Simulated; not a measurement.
## Strain and the gap of BaF2 (fluorite)

BaF2 (fluorite), relaxed with r2SCAN. The symmetry is Fm-3m (No. 225, cubic); conventional cell a = 6.194 Å, 19.81 Å³ an atom. Ba is surrounded by 8 F at 2.68 Å; F is surrounded by 4 Ba at 2.68 Å.

The axes x, y and z are those of this cell:
```yaml
crystal:
  lattice:
    - [0.00000, 3.09716, 3.09716]
    - [3.09716, 0.00000, 3.09716]
    - [3.09716, 3.09716, 0.00000]
  atoms:
    - { symbol: Ba, position: [0.00000, 0.00000, 0.00000] }
    - { symbol: F, position: [0.25000, 0.25000, 0.25000] }
    - { symbol: F, position: [0.75000, 0.75000, 0.75000] }
```

Unstrained: With PBE the valence top lies at Γ–K (0.61 of the way from Γ) and the conduction bottom at Γ, 6.840 eV higher; the smallest vertical gap, at Γ, is 6.940 eV. r2SCAN gives an indirect gap of 7.412 eV, from Γ–K (0.61 of the way from Γ) to Γ; the least direct gap is 7.516 eV at Γ. HSE06 gives an indirect gap of 8.765 eV, from Γ–K (0.61 of the way from Γ) to Γ; the least direct gap is 8.876 eV at Γ. Meshes: PBE 8×8×8, r2SCAN 8×8×8, HSE06 6×6×6. Strains are changes of length per length. After each strain the atoms were relaxed again with r2SCAN within the symmetry that the strain leaves, so tilts or polar shifts that break it weren't tested; points keep the names that they have in the unstrained zone. Spin-unpolarised throughout; all numbers are computed.

Changes of the least gap in eV (an overlap counts as a negative gap):

| strain | volume change (%) | space group | PBE | r2SCAN | HSE06 | energy rise, r2SCAN (meV/atom) |
| --- | --- | --- | --- | --- | --- | --- |
| uniaxial -4.56 % along z | -4.6 | I4/mmm | +0.129 | +0.121 | +0.142 | 12.7 |
| isotropic -0.92 % on every length | -2.7 | Fm-3m | +0.123 | +0.117 | +0.125 | 3.0 |
| uniaxial +4.59 % along x | +4.6 | I4/mmm | -0.258 | -0.250 | -0.262 | 11.7 |

Uniaxial -4.56 % along z, other directions held. HSE06: the gap goes from 8.765 to 8.907 eV (+0.142 eV); the edges go from Γ–K (0.61) → Γ to Γ–K (0.57) → Γ. Stress change with r2SCAN, compression positive: xx +2.38, yy +2.38, zz +4.59 GPa.

Isotropic -0.92 % on every length. HSE06: the gap goes from 8.765 to 8.890 eV (+0.125 eV); the edges go from Γ–K (0.61) → Γ to Γ–K (0.64) → Γ. Stress change with r2SCAN, compression positive: xx +1.81, yy +1.81, zz +1.81 GPa.

Uniaxial +4.59 % along x, other directions held. HSE06: the gap goes from 8.765 to 8.503 eV (-0.262 eV); the edges go from Γ–K (0.61) → Γ to (0.240, 0.062, -0.177) → Γ. Stress change with r2SCAN, compression positive: xx -4.07, yy -1.74, zz -1.74 GPa.

The runs are scalar-relativistic, without spin-orbit coupling.

Where an edge lies off the special points, it is a point of the mesh or the k point where a search put PBE's edge or least direct gap, reused for the other functionals, whose own edges may lie a little apart.

Coordinates of k points refer to the reciprocal vectors of the primitive cell of the runs.

The meshes of the hybrids are coarse, so their gaps aren't converged to the digits shown.

Wall time of the runs with 3 atoms in the input: PBE single point (4 runs), 0.78 to 1.5 s each; r2SCAN single point (4 runs), 1.8 to 3.4 s each; HSE06 single point (4 runs), 42 to 88 s each. They ran on 4 threads of AMD EPYC (Zen 3) or Arm Neoverse V1. Launch command of the longest: `dft run input.yaml --threads 4 --pin off --max-ram 4608MiB --backend cpu --events-out ev --progress --plain --runs-dir out`. Each time covers all that its run computed. The hosts were shared, and the program was a development build.
